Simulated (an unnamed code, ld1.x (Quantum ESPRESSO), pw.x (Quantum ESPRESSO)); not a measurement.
**aluminium (Al): does the ultrasoft potential hold in the solid?**

```
Element                 : aluminium
Generator               : ld1.x (Quantum ESPRESSO) 7.5
Type                    : ultrasoft
Functional              : PBEsol
Relativity              : scalar-relativistic
Frozen core             : [Ne]
Valence charge          : 3
Reference configuration : 3s1 3p2
Partial waves           : 3s (bound): rcut 2.30, rcutus 2.50 bohr; 3s channel at -0.1 Ry: rcut 2.30, rcutus 2.50 bohr; 3p (bound): rcut 2.55, rcutus 3.00 bohr; 3p channel at 0.1 Ry: rcut 2.55, rcutus 3.00 bohr; 3d channel at 0.25 Ry: rcut 2.55, rcutus 2.90 bohr
Local potential         : all-electron potential smoothed inside 2.85 bohr (lloc = -1)
Core correction         : none
Augmentation charge     : PSQ, inside the norm-conserving radii
```

Atomic tests: cutoffs needed: 6 Ry and 8 Ry (the cutoffs (Ry, on a coarse ladder) from which the occupation-weighted sum of valence levels, in a spherical-Bessel basis at the reference potential, stays within 10 and 1 mRy of its value at 400 Ry); ghost test: no extra level below or beside the all-electron valence levels (s, p, d, f tested) (spherical-Bessel basis up to 400 Ry, 20 bohr box); configuration tests: test run stopped at test 3 of 7 (negative rho), 1 before it not solved.

Crystal test: fcc Al in pw.x 7.5, no spin, 14³ k-points, Fermi–Dirac smearing 0.01 Ry, cutoffs 40/320 Ry. The reference is all-electron LAPW (unnamed code) with the same functional, mesh and smearing; V0 and B0 come from Birch–Murnaghan fits to the pressures at five volumes. Errors are pseudo minus all-electron; Δ is the rms difference of the E(V) curves that follow from these fits, minima aligned, over ±6 % about the mean V0. Mesh and smearing are coarse, so the numbers serve the comparison and aren't converged zero-temperature values; the lattice is a test structure that the element need not adopt.

```tsv
V (Å³/atom)	P all-electron (GPa)	P pseudo (GPa)
15.397	4.49	5.85
15.802	2.01	3.25
16.207	-0.16	0.99
16.612	-2.03	-0.98
17.017	-3.66	-2.70
```

All-electron: a0 = 4.015 Å (V0 = 16.18 Å³/atom), B0 = 81.2 GPa.

Pseudopotential: mean pressure error (GPa): +1.16; a0 (Å): 4.033; a0 error (%): +0.47; B0 error (%): -1.6; Δ (meV/atom): 4.0. The largest radius (3.00 bohr) exceeds half the bond length (2.68 bohr), so the spheres overlap, which is one possible source of error among others. Atomic configuration tests: test run stopped at test 3 of 7 (negative rho), 1 before it not solved.

Problem. At the middle volume, how do free energy and pressure move when the wave cutoff is lowered (ecutrho held at 320 Ry)?

Solution.

| cutoff (Ry) | shift of F (meV/atom) | shift of P (GPa) |
| --- | --- | --- |
| 18 | +1.0 | +0.00 |
| 24 | +0.6 | -0.01 |
| 32 | +0.1 | -0.01 |

Input at the middle volume:

```
&control
  calculation='scf', prefix='x', pseudo_dir='./', outdir='./tmp', tstress=.true., disk_io='none'
/
&system
  ibrav=0, nat=1, ntyp=1, ecutwfc=40, ecutrho=320, nbnd=8,
  occupations='smearing', smearing='fd', degauss=0.01
/
&electrons
  conv_thr=1e-09, mixing_beta=0.4, electron_maxstep=70
/
ATOMIC_SPECIES
Al 1.0 Al.UPF
CELL_PARAMETERS angstrom
  0.00000000 2.00858807 2.00858807
  2.00858807 0.00000000 2.00858807
  2.00858807 2.00858807 0.00000000
ATOMIC_POSITIONS crystal
Al 0.0000 0.0000 0.0000
K_POINTS automatic
14 14 14 0 0 0
```

```bash
pw.x < Al.scf.in > Al.scf.out
```

Lines of the output:

```
Message from routine setup:
     using ibrav=0 with symmetry is DISCOURAGED, use correct ibrav instead
     lattice parameter (alat)  =       5.3679  a.u.
     unit-cell volume          =     109.3703 (a.u.)^3
     number of electrons       =         3.00
     number of Kohn-Sham states=            8
     kinetic-energy cutoff     =      40.0000  Ry
     charge density cutoff     =     320.0000  Ry
     scf convergence threshold =      1.0E-09
     Exchange-correlation= PBESOL
     number of k points=   104  Fermi-Dirac smearing, width (Ry)=  0.0100
     iteration #  1     ecut=    40.00 Ry     beta= 0.40
     total energy              =      -4.16836555 Ry
     estimated scf accuracy    <       0.00131969 Ry
     iteration #  2     ecut=    40.00 Ry     beta= 0.40
     total energy              =      -4.16844115 Ry
     estimated scf accuracy    <       0.00047481 Ry
     iteration #  3     ecut=    40.00 Ry     beta= 0.40
     total energy              =      -4.16844664 Ry
     estimated scf accuracy    <       0.00000032 Ry
     iteration #  4     ecut=    40.00 Ry     beta= 0.40
     total energy              =      -4.16844673 Ry
     estimated scf accuracy    <       0.00000005 Ry
     iteration #  5     ecut=    40.00 Ry     beta= 0.40
     the Fermi energy is     8.0326 ev
!    total energy              =      -4.16844673 Ry
     estimated scf accuracy    <          7.9E-10 Ry
     smearing contrib. (-TS)   =      -0.00202866 Ry
     The total energy is F=E-TS. E is the sum of the following terms:
     one-electron contribution =       2.87042849 Ry
     hartree contribution      =       0.00474733 Ry
     xc contribution           =      -1.60597445 Ry
     ewald contribution        =      -5.43561944 Ry
     convergence has been achieved in   5 iterations
          total   stress  (Ry/bohr**3)                   (kbar)     P=        9.90
     Message from routine punch:
     Nothing written, as per user request (disk_io='none')
```

The run at the middle volume (104 k-points, 5 iterations) took about 5 s on one core of a shared host (Neoverse-V1, 32 threads, 247 GiB, load 28).
